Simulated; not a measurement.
input.yaml

```yaml
crystal:
  lattice:
    - [-2.7814895756, 2.7814895756, 1.5186933083]
    - [2.7814895756, -2.7814895756, 1.5186933083]
    - [2.7814895756, 2.7814895756, -1.5186933083]
  atoms:
    - { symbol: Hf, position: [0.0, 0.0, 0.0] }
    - { symbol: Hf, position: [0.75, 0.25, 0.5] }
hamiltonian:
  xc: pbesol
  pseudopotentials:
    kind: paw
    paw:
      Hf: "pseudopotentials/Hf.paw"
basis:
  ecutwfc: 420
  fft_grid_basis: typed
kpoints:
  mp_grid: { grid: [12, 12, 8], shift: [0, 0, 0] }
magnetization:
  spin_polarized: false
scf:
  occupations: { method: fermi_dirac, width: 0.1 }
relax:
  max_steps: 60
  f_tol: 0.01
  cell: {}
```

Output

```
Warning: the record states the generating functional pbe (its physics header spells it `PBE`), which answers neither for hamiltonian.xc's functional nor for the pbesol family's — results may be inconsistent (PPs are generated against a specific XC)
Warning: crystal.symmetry: narrowed to the stabiliser of the k-point mesh — unitary ops 16 → 4; excluded 12 operations that carry a point of the 12×12×8 mesh (shift [0, 0, 0]) off the mesh (the run samples exactly the mesh kpoints.mp_grid names, as under crystal.symmetry.detect: false, and its converged state has the mesh's symmetry, not the crystal's; ε∞, the Born charges and the force constants of a linear response (`dielectric:` by the response, `phonons.method: dfpt`) are averaged over those of the crystal's operations that the state keeps within a tolerance, where `mesh_tensors`, `unaveraged_element` or `gamma_mean_max_change_ev_ang2` stands beside them; a row that `dielectric.field_direction` solves alone is averaged likewise, with nothing beside; a Γ-centred mesh of equal divisions is mapped onto itself by every operation and keeps the whole group, as does a half-shifted one under kpoints.further_shifts: images)
Engine: dft, x86_64-unknown-linux-gnu
Pseudopotentials: kind: paw
Pseudopotential: Hf, paw, valence charge 26, recommended cutoff 420 eV (normal) 
Functional definition: PBEsol
  exchange = pbesol_x
  correlation = pbesol_c
Crystal: 2 atoms, lattice volume = 46.999 Å³
Basis set: ecut = 420 eV, 893 PW (Γ), exchange–correlation on 60×60×60 points (8 copies of the dense FFT grid, shifted against one another)
Bands: 32, of which v1, the nominal top of the filled ones, is band 26 counted from 1 (25 counted from 0)
Symmetry: 4 space group operations
k-points: 320 of 1152
Non-local potential: Hf, projectors of the file, l = 0: 3, l = 1: 2, l = 2: 2, l = 3: 3
PAW form: soft (Blöchl's): semilocal exchange-correlation on the pseudo side does not see the compensation charge
PAW frozen core: Hf, regenerated for the run's functional, and the local potential with it (the file was generated under x = pbe(κ = 0.804, μ = 0.2195149727645171), c = pbe(β = 0.06672455060314922))
PAW one-centre angular grid: Hf, 590 points (default); XC on 64 Gauss nodes
Initial density: superposition of atomic densities (neutral atoms: chi_scale 0, normalization atom), corrected by the library's trained network
Initial wavefunctions: pseudopotential atomic-orbital guess
Functional: x = pbesol(κ = 0.804, μ = 0.12345679012345678), c = pbesol(β = 0.046)
SCF iter   1: F=—  HF=-31194.750500 eV  |F-HF|=—  |Δ(HF+E_count)|=         —  Δρ=4.25e-3  dr2=5.06e-3  ethr=1.77e-3  ⟨swp⟩=4.8  Hψ=33879  notcnv=0  defer=4
SCF iter   2: F=—  HF=-31194.750616 eV  |F-HF|=—  |Δ(HF+E_count)|=   1.17e-4  Δρ=2.53e-3  dr2=1.83e-3  ethr=9.74e-6  ⟨swp⟩=2.1  Hψ=15066  notcnv=0  defer=7
SCF iter   3: F=—  HF=-31194.750775 eV  |F-HF|=—  |Δ(HF+E_count)|=   1.59e-4  Δρ=4.85e-4  dr2=8.74e-5  ethr=3.52e-6  ⟨swp⟩=2.9  Hψ=18968  notcnv=0  defer=7
SCF iter   4: F=—  HF=-31194.750698 eV  |F-HF|=—  |Δ(HF+E_count)|=   7.71e-5  Δρ=2.40e-4  dr2=2.19e-5  ethr=1.68e-7  ⟨swp⟩=2.0  Hψ=18727  notcnv=0  defer=7
SCF iter   5: F=—  HF=-31194.750677 eV  |F-HF|=—  |Δ(HF+E_count)|=   2.09e-5  Δρ=6.66e-5  dr2=1.63e-6  ethr=4.21e-8  ⟨swp⟩=2.0  Hψ=17159  notcnv=0  defer=7
SCF iter   6: F=-31194.750677 eV  HF=-31194.750677 eV  |F-HF|=2.61e-8  |Δ(HF+E_count)|=   9.30e-8  Δρ=1.40e-5  dr2=7.13e-8  ethr=1.92e-10  ⟨swp⟩=4.3  Hψ=52039  notcnv=0
SCF 1 converged in 6 iterations: F = -31194.750677 eV  dr2 = 7.13e-8
relax step   1: F+E_penalty+E_count = -31194.75067695 eV  Δ(F+E_penalty+E_count) = +0.000e0 eV  max|allowed force component| = 9.744e-4 eV/Å  Δτ_max = 0.0000 Å  P = -4.750 GPa  Ω = 46.999 Å³  (6 SCF iters, dr2 threshold 1.00e-7 eV, accepted)
Crystal: 2 atoms, lattice volume = 41.983 Å³
...
relax step  26: F+E_penalty+E_count = -31195.80946953 eV  Δ(F+E_penalty+E_count) = -9.882e-6 eV  max|allowed force component| = 4.494e-4 eV/Å  Δτ_max = 0.0004 Å  P = -0.000 GPa  Ω = 42.898 Å³  energy of the carried Pulay correction = -1.197e-4 eV  (5 SCF iters, dr2 threshold 2.77e-8 eV, accepted)
iter 1 solved again at ethr=3.83e-9 eV; its pass at ethr=3.10e-3 eV (dr2=1.99e-6 eV) is discarded
SCF iter   1: F=—  HF=-31195.809584 eV  |F-HF|=—  |Δ(HF+E_count)|=         —  Δρ=2.61e-5  dr2=4.24e-8  ethr=3.83e-9  ⟨swp⟩=4.0  Hψ=70564  notcnv=0
SCF iter   2: F=—  HF=-31195.809594 eV  |F-HF|=—  |Δ(HF+E_count)|=   9.75e-6  Δρ=1.48e-5  dr2=2.44e-8  ethr=8.15e-11  ⟨swp⟩=3.2  Hψ=21910  notcnv=0
SCF iter   3: F=—  HF=-31195.809594 eV  |F-HF|=—  |Δ(HF+E_count)|=   3.37e-9  Δρ=8.89e-6  dr2=6.73e-9  ethr=4.70e-11  ⟨swp⟩=2.0  Hψ=16643  notcnv=0
SCF iter   4: F=—  HF=-31195.809594 eV  |F-HF|=—  |Δ(HF+E_count)|=   7.19e-9  Δρ=1.87e-6  dr2=3.97e-10  ethr=1.29e-11  ⟨swp⟩=2.9  Hψ=18777  notcnv=0
SCF iter   5: F=—  HF=-31195.809594 eV  |F-HF|=—  |Δ(HF+E_count)|=  3.46e-10  Δρ=3.03e-7  dr2=2.03e-11  ethr=1.00e-12  ⟨swp⟩=2.7  Hψ=18347  notcnv=0
SCF iter   6: F=-31195.809594 eV  HF=-31195.809594 eV  |F-HF|=7.28e-12  |Δ(HF+E_count)|=  3.64e-12  Δρ=4.93e-8  dr2=1.19e-12  ethr=1.00e-12  ⟨swp⟩=6.3  Hψ=53072  notcnv=0
SCF 27 converged in 6 iterations: F = -31195.809594 eV  dr2 = 1.19e-12
relax step  27: F+E_penalty+E_count = -31195.80959374 eV  Δ(F+E_penalty+E_count) = -1.242e-4 eV  max|allowed force component| = 3.941e-4 eV/Å  Δτ_max = 0.0000 Å  P = -0.002 GPa  Ω = 42.898 Å³  stress off target by 9.20e-3 GPa  SCF on the basis re-selected at this cell (its energy is not comparable with the rows above)  (6 SCF iters)
basis re-selected at this cell: Δ(F+E_penalty+E_count) = -1.242e-4 eV, ΔP = -0.002 GPa vs the last step (what re-selecting the basis moved, of the pressure what is left beyond the Pulay correction that the steps carried, after the strain that the cell walked since its last selection, with what the two solves' SCF thresholds leave and, on support functions, any second-order correction that the steps lacked; it is no measure of the basis error at this ecutwfc). This SCF's stress stands 9.20e-3 GPa from its target on what of the cell is left free (relax.cell.stress_tol is 5.00e-2 GPa) and its largest allowed force component is 3.94e-4 eV/Å (relax.f_tol is 1.00e-2 eV/Å): within both
SCF converged after 6 iterations
Free energy (F): -31195.809594 eV
Harris-Foulkes:  -31195.809594 eV  (|F-HF|=7.28e-12)
Internal energy: -31195.703743 eV  (E = F + TS)
E sigma→0 (E₀):  -31195.756668 eV
Entropy (-TS):   -0.105851 eV (-52.925 meV/atom)
Fermi energy:    20.396007 eV
--- Per-component energies (eV) ---
  E_band       = 119.182699
  E_kinetic    = 853.272403
  E_local      = -9954.122061  (includes V_loc(G=0)·N_el)
  E_nonlocal   = -2477.156920
  E_hartree    = 4697.243303
  E_xc         = -596.668189
  E_vxc        = -533.486662  (∫ρ·V_xc dr)
  E_paw        = -13615.362160  (= ΣΔE_a)
  E_vpaw       = 2836.189253  (= ΣTr[D̂ρ^β])
  E_aug_tail   = -0.000003  (compensation charges beyond the density's cutoff)
  E_ewald      = -10105.412299
  E_core_change = 2.502183  (= ΣΔE_core)
  E_smearing   = -0.105851  (= −TS)
  E_closure    = -0.000000  (closes the sum)
  Σ components = -31195.809594   (vs F -31195.809594, Δ=0.00e0)
--- Forces (eV/Å), atoms counted from 1 ---
  atom   1  Hf    -0.00039410     0.00039410     0.00000000
  atom   2  Hf     0.00039410    -0.00039410    -0.00000000
  max |Σ_I F_I| component: 0.00e0 eV/Å
--- Stress (GPa, compression-positive) ---
       -0.000642      -0.004571       0.002614
       -0.004571      -0.000642       0.002614
        0.002614       0.002614      -0.005765
  P = ⅓ Tr σ = -0.0023 GPa (-0.023 kbar)
--- Relaxed structure (25 steps of the walk, 23 accepted, 2 SCFs on fresh bases) ---
  F+E_penalty+E_count = -31195.80959374 eV   max|allowed force component| = 3.941e-4 eV/Å   (the final SCF, on the basis selected at the relaxed cell)
  cell:  # Å, volume = 42.8978 Å³
    - [-3.6285469082639104, 3.627039943780196, 1.5405190861671147]
    - [3.627039943780196, -3.6285469082639104, 1.5405190861671147]
    - [1.9197145058565281, 1.9197145058565281, -1.5432790943790051]
  atoms:
    - { symbol: Hf, position: [-8.591187814237454e-5, 8.591187814237518e-5, 6.505208514634271e-19] }
    - { symbol: Hf, position: [0.7500859118781424, 0.24991408812185767, 0.4999999999999999] }
```

Run time: the PBEsol relaxation behind this (2 atoms in its input) took 2.9 min (wall time) on 2 threads of Intel Xeon 6975P-C (Granite Rapids). The host was shared with other jobs. The program was a development build.
